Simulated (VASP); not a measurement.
**CuCl in VASP: how settings move the PBEsol single point**

Aim: see what changed inputs do to the PBEsol single point of CuCl built on the rocksalt prototype. This is a trial cell built on a prototype, not taken from a measured structure, and it needn't be the compound's ground state.

Code: VASP 6.6.1. PAW datasets, plane waves. These are computed values for a spin-unpolarised cell that may be hypothetical; none is a measurement.

### 1 Starting point

The cell comes from an earlier relaxation with r2SCAN in another program.

Space group Fm-3m (No. 225), cubic; a = 5.082 Å in the conventional setting, 16.40 Å³ an atom. Near Cu stand 6 Cl at 2.54 Å; near Cl stand 6 Cu at 2.54 Å.

As a file:

```xyz
2
Lattice="0.0000 2.5408 2.5408 2.5408 0.0000 2.5408 2.5408 2.5408 0.0000" Properties=species:S:1:pos:R:3 pbc="T T T"
Cu    0.0000    0.0000    0.0000
Cl    2.5408    2.5408    2.5408
```

### 2 Baseline

Input file INCAR:

```
ENCUT = 520.000000
SIGMA = 0.010000
EDIFF = 1.00e-07
GGA = PS
PREC = Accurate
IBRION = -1
ISIF = 2
ISMEAR = 0
NBANDS = 16
NELM = 120
NSW = 0
LASPH = .TRUE.
LCHARG = .FALSE.
LWAVE = .FALSE.
LREAL = .FALSE.
```

Input file KPOINTS:

```
KPOINTS created by Atomic Simulation Environment
0
Gamma
8 8 8
0 0 0
```

Input file POSCAR:

```
Cu Cl
 1.0000000000000000
    -0.0000000000000000    2.5407719085678253    2.5407719085678253
     2.5407719085678253   -0.0000000000000000    2.5407719085678253
     2.5407719085678253    2.5407719085678253    0.0000000000000000
 Cu  Cl
   1   1
Cartesian
  0.0000000000000000  0.0000000000000000  0.0000000000000000
  2.5407719085678249  2.5407719085678249  2.5407719085678249
```

A file KPOINTS_OPT adds named points for the levels; it doesn't enter the self-consistent loop.

Potentials: the recommended PBE PAW datasets, 18 valence electrons.

Started as:

```console
$ mpirun -np 1 vasp_std
```

The closing lines of the self-consistent loop in OSZICAR:

```text
DAV:  11    -0.674345025550E+01   -0.91770E-05   -0.26950E-05  1432   0.809E-02    0.203E-02
DAV:  12    -0.674344927891E+01    0.97660E-06   -0.16408E-06  1432   0.218E-02    0.111E-02
DAV:  13    -0.674344919851E+01    0.80397E-07   -0.72857E-07  1464   0.182E-02
   1 F= -.67434492E+01 E0= -.67434492E+01  d E =-.596210E-12
```

It took 22 s on 1 MPI rank of Intel Xeon Platinum 8488C, shared host; peak memory 0.17 GiB.

Values of the reference: energy (σ→0) -6.7434 eV, pressure -3.00 GPa, gap on the mesh 0.25 eV.

### 3 Altered input 1

Edit INCAR of step 2 so:

```diff
@@ -9,3 +9,2 @@
 NBANDS = 16
-NELM = 120
 NSW = 0
@@ -15 +14,9 @@
 LREAL = .FALSE.
+LDAU = .TRUE.
+LDAUTYPE = 2
+LDAUL = 2 -1
+LDAUU = 3.0 0
+LDAUJ = 0 0
+LMAXMIX = 4
+MAXMIX = 10
+NELM = 71
```

KPOINTS is that of step 2.

POSCAR is that of step 2.

Started as:

```console
$ mpirun -np 1 vasp_std
```

Standard output, without the iteration lines:

```text
POSCAR found type information on POSCAR CuCl
 POSCAR found :  2 types and       2 ions
 -----------------------------------------------------------------------------
|                                                                             |
|                                                                             |
|     You enforced a specific xc type in the INCAR file but a different       |
|     I HOPE YOU KNOW WHAT YOU ARE DOING!                                     |
|                                                                             |
 -----------------------------------------------------------------------------

 LDA part: xc-table for (Slater+PW92), standard interpolation
 POSCAR, INCAR and KPOINTS ok, starting setup
 FFT: planning ... GRIDC
 FFT: planning ... GRID_SOFT
 FFT: planning ... GRID
 WAVECAR not read
 entering main loop
```

OSZICAR:

```text
N       E                     dE             d eps       ncg     rms          rms(c)
DAV:   1     0.105495543244E+03    0.10550E+03   -0.86958E+03   960   0.145E+03
DAV:   2     0.220141971291E+01   -0.10329E+03   -0.94101E+02  1032   0.264E+02
DAV:   3    -0.589930781807E+01   -0.81007E+01   -0.80059E+01  1176   0.755E+01
DAV:   4    -0.606154394544E+01   -0.16224E+00   -0.16210E+00  1128   0.102E+01
DAV:   5    -0.606686579607E+01   -0.53219E-02   -0.53212E-02  1280   0.207E+00    0.661E+00
DAV:   6    -0.600634625721E+01    0.60520E-01   -0.31486E-01  1224   0.160E+01    0.374E+00
DAV:   7    -0.599853962631E+01    0.78066E-02   -0.14930E-01  1024   0.901E+00    0.211E+00
DAV:   8    -0.599560250298E+01    0.29371E-02   -0.10730E-02  1376   0.316E+00    0.355E-01
DAV:   9    -0.599565281743E+01   -0.50314E-04   -0.15274E-03  1208   0.330E-01    0.765E-02
DAV:  10    -0.599565124520E+01    0.15722E-05   -0.74481E-05  1520   0.143E-01    0.318E-02
DAV:  11    -0.599566592157E+01   -0.14676E-04   -0.21679E-05  1432   0.997E-02    0.305E-02
DAV:  12    -0.599566523160E+01    0.68997E-06   -0.20006E-06  1384   0.362E-02    0.959E-03
DAV:  13    -0.599566527618E+01   -0.44581E-07   -0.95914E-07  1408   0.131E-02
   1 F= -.59956653E+01 E0= -.59956653E+01  d E =-.711620E-17
```

OUTCAR, selected sections:

```text
k-points           NKPTS =     29   k-points in BZ     NKDIM =     29   number of bands    NBANDS=     16

   NELECT =      18.0000    total number of electrons

   dimension x,y,z NGX =    28 NGY =   28 NGZ =   28
   dimension x,y,z NGXF=    56 NGYF=   56 NGZF=   56

  energy-cutoff  :      520.00
  volume of cell :       32.80
      direct lattice vectors                 reciprocal lattice vectors
     0.000000000  2.540771909  2.540771909    -0.196790589  0.196790589  0.196790589
     2.540771909  0.000000000  2.540771909     0.196790589 -0.196790589  0.196790589
     2.540771909  2.540771909  0.000000000     0.196790589  0.196790589 -0.196790589

 k-points in reciprocal lattice and weights: KPOINTS created by Atomic Simulation Env
   0.00000000  0.00000000  0.00000000       0.002
   0.12500000  0.00000000  0.00000000       0.016
   0.25000000  0.00000000  0.00000000       0.016
   0.37500000  0.00000000  0.00000000       0.016
   0.50000000  0.00000000  0.00000000       0.008
   0.12500000  0.12500000  0.00000000       0.012
   0.25000000  0.12500000  0.00000000       0.047
   0.37500000  0.12500000  0.00000000       0.047
[... 21 more k-points ...]

 E-fermi :   5.0666

 k-point     1 :       0.0000    0.0000    0.0000
  band No.  band energies     occupation
      1     -11.6953      2.00000
      2       2.0264      2.00000
      3       2.0264      2.00000
      4       2.0264      2.00000
      5       3.1428      2.00000
      6       3.1428      2.00000
      7       3.1642      2.00000
      8       3.1642      2.00000
      9       3.1642      2.00000
     10       5.9700      0.00000
     11      14.9038      0.00000
     12      14.9038      0.00000
     13      14.9038      0.00000
     14      17.9484      0.00000
     15      17.9484      0.00000
     16      17.9940      0.00000

 k-point     2 :       0.1250    0.0000    0.0000
  band No.  band energies     occupation
      1     -11.5868      2.00000
      2       1.1062      2.00000
      3       1.6318      2.00000
      4       1.6318      2.00000
      5       3.2138      2.00000
      6       3.2138      2.00000
      7       3.2995      2.00000
      8       3.5874      2.00000
      9       3.5874      2.00000
     10       6.8252      0.00000
     11      13.7599      0.00000
     12      14.7473      0.00000
     13      14.7473      0.00000
     14      16.3343      0.00000
     15      16.3343      0.00000
     16      17.9051      0.00000

 k-point     3 :       0.2500    0.0000    0.0000
  band No.  band energies     occupation
      1     -11.3053      2.00000
      2      -0.3620      2.00000
      3       1.0774      2.00000
      4       1.0774      2.00000
      5       3.3431      2.00000
      6       3.3431      2.00000
      7       3.4534      2.00000
      8       4.2684      2.00000
      9       4.2684      2.00000
     10       8.1851      0.00000
     11      12.4557      0.00000
     12      13.4475      0.00000
     13      13.4475      0.00000
     14      16.7814      0.00000
     15      16.7814      0.00000
     16      17.5138      0.00000

[... the tables of k-points 4 to 29 left out ...]

  Total       -0.6069687     -0.6069687     -0.6069687     -0.0000000      0.0000000     -0.0000000
  in kB      -29.6448916    -29.6448916    -29.6448916     -0.0000000      0.0000000     -0.0000000
  external PRESSURE =     -29.6448916 kB  Pullay stress =       0.0000000 kB

 POSITION                                       TOTAL-FORCE (eV/Angst)
 -----------------------------------------------------------------------------------
      0.00000      0.00000      0.00000         0.000000      0.000000      0.000000
      2.54077      2.54077      2.54077        -0.000000     -0.000000     -0.000000
 -----------------------------------------------------------------------------------
    total drift:                                0.000000      0.000000      0.000000

  FREE ENERGIE OF THE ION-ELECTRON SYSTEM (eV)
  ---------------------------------------------------
  free  energy   TOTEN  =        -5.9956652762 eV

  energy  without entropy=       -5.9956652762  energy(sigma->0) =       -5.99566528
```

Run time: 15 s. Hardware: 1 MPI rank of Intel Xeon Platinum 8488C, shared host; peak memory 0.16 GiB.

Changed: LDAU = .TRUE., LDAUTYPE = 2, LDAUL = 2 -1, LDAUU = 3.0 0, LDAUJ = 0 0, LMAXMIX = 4, MAXMIX = 10, NELM = 71. The run ends normally. Its total energy is on another scale than the reference's; the gap on the mesh goes from 0.25 to 0.96 eV.

### 4 Altered input 2

Edit INCAR of step 2 so:

```diff
@@ -9,5 +9,3 @@
 NBANDS = 16
-NELM = 120
 NSW = 0
-LASPH = .TRUE.
 LCHARG = .FALSE.
@@ -15 +13,3 @@
 LREAL = .FALSE.
+LASPH = .FALSE.
+NELM = 71
```

KPOINTS is that of step 2.

POSCAR is that of step 2.

Started as:

```console
$ mpirun -np 1 vasp_std
```

Standard output, without the iteration lines:

```text
POSCAR found type information on POSCAR CuCl
 POSCAR found :  2 types and       2 ions
 -----------------------------------------------------------------------------
|                                                                             |
|                                                                             |
|     You enforced a specific xc type in the INCAR file but a different       |
|     I HOPE YOU KNOW WHAT YOU ARE DOING!                                     |
|                                                                             |
 -----------------------------------------------------------------------------

 LDA part: xc-table for (Slater+PW92), standard interpolation
 POSCAR, INCAR and KPOINTS ok, starting setup
 FFT: planning ... GRIDC
 FFT: planning ... GRID_SOFT
 FFT: planning ... GRID
 WAVECAR not read
 entering main loop
```

OSZICAR:

```text
N       E                     dE             d eps       ncg     rms          rms(c)
DAV:   1     0.103128963947E+03    0.10313E+03   -0.86266E+03   960   0.144E+03
DAV:   2     0.106011518104E+01   -0.10207E+03   -0.92911E+02  1016   0.261E+02
DAV:   3    -0.677214836387E+01   -0.78323E+01   -0.76826E+01  1208   0.729E+01
DAV:   4    -0.693652822930E+01   -0.16438E+00   -0.16425E+00  1104   0.101E+01
DAV:   5    -0.694229459923E+01   -0.57664E-02   -0.57662E-02  1344   0.213E+00    0.853E+00
DAV:   6    -0.681927820331E+01    0.12302E+00   -0.15743E+00  1104   0.302E+01    0.409E+00
DAV:   7    -0.674810798628E+01    0.71170E-01   -0.48984E-01  1008   0.177E+01    0.255E+00
DAV:   8    -0.674380076428E+01    0.43072E-02   -0.11480E-02  1512   0.178E+00    0.645E-01
DAV:   9    -0.674338222254E+01    0.41854E-03   -0.27919E-03  1248   0.114E+00    0.902E-02
DAV:  10    -0.674337854667E+01    0.36759E-05   -0.29620E-04  1408   0.261E-01    0.243E-02
DAV:  11    -0.674338773389E+01   -0.91872E-05   -0.27011E-05  1432   0.811E-02    0.203E-02
DAV:  12    -0.674338675322E+01    0.98068E-06   -0.16483E-06  1432   0.218E-02    0.112E-02
DAV:  13    -0.674338667231E+01    0.80909E-07   -0.73199E-07  1464   0.183E-02
   1 F= -.67433867E+01 E0= -.67433867E+01  d E =-.138505E-11
```

From OUTCAR:

```text
k-points           NKPTS =     29   k-points in BZ     NKDIM =     29   number of bands    NBANDS=     16

   NELECT =      18.0000    total number of electrons

   dimension x,y,z NGX =    28 NGY =   28 NGZ =   28
   dimension x,y,z NGXF=    56 NGYF=   56 NGZF=   56

  energy-cutoff  :      520.00
  volume of cell :       32.80
      direct lattice vectors                 reciprocal lattice vectors
     0.000000000  2.540771909  2.540771909    -0.196790589  0.196790589  0.196790589
     2.540771909  0.000000000  2.540771909     0.196790589 -0.196790589  0.196790589
     2.540771909  2.540771909  0.000000000     0.196790589  0.196790589 -0.196790589

 k-points in reciprocal lattice and weights: KPOINTS created by Atomic Simulation Env
   0.00000000  0.00000000  0.00000000       0.002
   0.12500000  0.00000000  0.00000000       0.016
   0.25000000  0.00000000  0.00000000       0.016
   0.37500000  0.00000000  0.00000000       0.016
   0.50000000  0.00000000  0.00000000       0.008
   0.12500000  0.12500000  0.00000000       0.012
   0.25000000  0.12500000  0.00000000       0.047
   0.37500000  0.12500000  0.00000000       0.047
[... 21 more k-points ...]

 E-fermi :   5.7052

 k-point     1 :       0.0000    0.0000    0.0000
  band No.  band energies     occupation
      1     -11.6645      2.00000
      2       2.0613      2.00000
      3       2.0613      2.00000
      4       2.0613      2.00000
      5       3.9480      2.00000
      6       3.9480      2.00000
      7       3.9480      2.00000
      8       3.9878      2.00000
      9       3.9878      2.00000
     10       5.9091      0.00000
     11      15.0591      0.00000
     12      15.0591      0.00000
     13      15.0591      0.00000
     14      18.0002      0.00000
     15      18.1613      0.00000
     16      18.1614      0.00000

 k-point     2 :       0.1250    0.0000    0.0000
  band No.  band energies     occupation
      1     -11.5552      2.00000
      2       1.1565      2.00000
      3       1.7869      2.00000
      4       1.7869      2.00000
      5       4.0083      2.00000
      6       4.0083      2.00000
      7       4.0523      2.00000
      8       4.3119      2.00000
      9       4.3119      2.00000
     10       6.7802      0.00000
     11      13.8502      0.00000
     12      14.8460      0.00000
     13      14.8460      0.00000
     14      16.4160      0.00000
     15      16.4160      0.00000
     16      17.8487      0.00000

 k-point     3 :       0.2500    0.0000    0.0000
  band No.  band energies     occupation
      1     -11.2715      2.00000
      2      -0.3191      2.00000
      3       1.3169      2.00000
      4       1.3169      2.00000
      5       4.1486      2.00000
      6       4.1486      2.00000
      7       4.2026      2.00000
      8       4.9256      2.00000
      9       4.9256      2.00000
     10       8.1623      0.00000
     11      12.4703      0.00000
     12      13.4583      0.00000
     13      13.4583      0.00000
     14      16.8907      0.00000
     15      16.8907      0.00000
     16      17.5147      0.00000

[... the tables of k-points 4 to 29 left out ...]

  Total       -0.6147248     -0.6147248     -0.6147248      0.0000000      0.0000000     -0.0000000
  in kB      -30.0237051    -30.0237051    -30.0237051      0.0000000      0.0000000     -0.0000000
  external PRESSURE =     -30.0237051 kB  Pullay stress =       0.0000000 kB

 POSITION                                       TOTAL-FORCE (eV/Angst)
 -----------------------------------------------------------------------------------
      0.00000      0.00000      0.00000         0.000000      0.000000      0.000000
      2.54077      2.54077      2.54077        -0.000000     -0.000000     -0.000000
 -----------------------------------------------------------------------------------
    total drift:                                0.000000      0.000000      0.000000

  FREE ENERGIE OF THE ION-ELECTRON SYSTEM (eV)
  ---------------------------------------------------
  free  energy   TOTEN  =        -6.7433866723 eV

  energy  without entropy=       -6.7433866723  energy(sigma->0) =       -6.74338667
```

It took 17 s on 1 MPI rank of Intel Xeon Platinum 8488C, shared host; peak memory 0.15 GiB.

Changed: LASPH = .FALSE., NELM = 71. VASP runs to the end. Against the reference the energy moves by less than 0.1 meV/atom.

### 5 Side by side

| run | changed | ending | energy change (meV/atom) | pressure (GPa) | gap on the mesh (eV; negative: overlap) | electronic steps | time | usable |
| --- | --- | --- | --- | --- | --- | --- | --- | --- |
| ref. | – | converged | 0 | -3.0 | 0.25 | 13 | 22 s | yes |
| 1 | LDAU = .TRUE., LDAUTYPE = 2, LDAUL = 2 -1, LDAUU = 3.0 0, LDAUJ = 0 0, LMAXMIX = 4, MAXMIX = 10, NELM = 71 | converged | – | -3.0 | 0.96 | 13 | 15 s | yes |
| 2 | LASPH = .FALSE., NELM = 71 | converged | 0.0 | -3.0 | 0.25 | 13 | 17 s | yes |

What this shows: Of 2 altered inputs, 2 gave usable results.
